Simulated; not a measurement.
## GdGaO$_{2}$: reading a single point

```
CELL_PARAMETERS angstrom
3.32488 -0.02240 0.03881
-1.68184 2.87645 0.03581
-1.60462 1.07189 5.59751
ATOMIC_POSITIONS crystal
O 0.28433 0.73825 0.73190
O 0.76706 0.26475 0.25111
Ga 0.49248 0.59020 0.40738
Gd 0.02026 0.03064 0.99794
```

Method: HSE06, collinear spin; PAW, plane waves to 420 eV, 6×6×3 Γ-centred mesh, cold occupations (width 0.1883 eV), atoms fixed.

Magnetic state (reached from a saved solution, and it need not be the lowest): Gd4 up.

- Forces: The largest is on Gd4: 3.60 eV/Å, components (0.20, -0.08, -3.60). It makes 51° with the line to a nearest neighbour, O1 at 2.27 Å.
- Stress: The pressure is 16.5 GPa (compression positive), so with the atoms held at these fractions the cell would first expand; the forces are large, so a full relaxation may end otherwise. The principal stresses 2.8, 20.5, 26.1 GPa differ, so its shape would change too.
- Charges: Bader charges in e: Gd +1.77, Ga +1.05, O -1.44 to -1.39. In the mean Gd gives up most and O takes most.
- Moments: Gd4 +7.28 μB of spin moment in Bader basins; net size 7.02 μB a cell.
- Electronic structure: It is a metal, with about 0.65 states/eV a cell as the mean within 0.25 eV of the Fermi level, mostly Ga s (34 %), Gd d (27 %) and O p (26 %).

Origin: a cell with a point defect, so it need not be a known compound. Caveats: the k mesh is coarse if the cell is a metal; atoms or cell far from equilibrium; wide smearing; the exchange threshold is loose for a stress; the SCF threshold is loose for a stress.

Timing: the run behind this (4 atoms in its input) needed 4.9 min of wall time on 2 threads (processor not recorded). The program was a development build.
